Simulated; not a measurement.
Put In3GaAs4 in R3m (No. 160): In on 3a, 3a and 3a; Ga on 3a; As on 3a, 3a, 3a and 3a. This trial cell of In3GaAs4 was written down by chemical analogy.

Computed with an electronic-structure code, DFT PBE, scalar-relativistic, plane waves, PAW. Cutoff 420 eV, Γ-centred mesh, Gaussian smearing, no spin polarisation.

The zero of energy is the elements' standard structures at the same level; no fitted shifts are applied.

Question: Which cell and coordinates does it relax to?

Answer:

Space group R3m:H (No. 160). a = 4.299 Å, b = 4.299 Å, c = 42.190 Å, α = 90.00°, β = 90.00°, γ = 120.00°
```json
{"atom": "In", "site": "3a", "symmetry": "3m", "x": "0.3333", "y": "0.6667", "z": "0.1665"}
{"atom": "In", "site": "3a", "symmetry": "3m", "x": "0.0000", "y": "0.0000", "z": "0.2520"}
{"atom": "In", "site": "3a", "symmetry": "3m", "x": "0.6667", "y": "0.3333", "z": "0.0810"}
{"atom": "Ga", "site": "3a", "symmetry": "3m", "x": "0.6667", "y": "0.3333", "z": "0.3333"}
{"atom": "As", "site": "3a", "symmetry": "3m", "x": "0.6667", "y": "0.3333", "z": "0.1443"}
{"atom": "As", "site": "3a", "symmetry": "3m", "x": "0.3333", "y": "0.6667", "z": "0.2298"}
{"atom": "As", "site": "3a", "symmetry": "3m", "x": "0.0000", "y": "0.0000", "z": "0.0589"}
{"atom": "As", "site": "3a", "symmetry": "3m", "x": "0.0000", "y": "0.0000", "z": "0.3156"}
```

In on its first site has 4 As at 2.65–2.67 Å; around In on its second site lie 4 As at 2.65–2.68 Å; Ga is surrounded by 4 As at 2.49–2.59 Å; As on its first site has 4 In at 2.65–2.67 Å; 4 more sites not described. Another local minimum with the same sites may exist.

Question: Where does its energy lie, and is it a metal?

Answer: The energy over the elements is −0.25 eV/atom and the gap on the 12×12×12 mesh of the 8-atom cell is 0 eV (the bands meet within 0.015 eV).

The last run used Gaussian smearing of 0.10 eV. The zero gap may come from the functional, which often closes small gaps. The reference form of As is held partly by dispersion forces, which this level lacks. Symmetry constrained the relaxation, so the result can be a saddle point. Another cell of the same search, in I-42m, lies 13 meV/atom lower, so this cell isn't the stable form at this level.

Timing: 3 of the runs behind this (PBE cell relaxation; inputs of 8 atoms) took 2.5 to 8.4 min of wall time each, on 1 to 4 threads of Arm Neoverse V1. Launch command of the longest: `dft run input.yaml --threads 4 --pin off --max-ram 10240MiB --backend cpu --events-out ev --progress --plain --runs-dir out`. The hosts were shared, and the program was a development build.
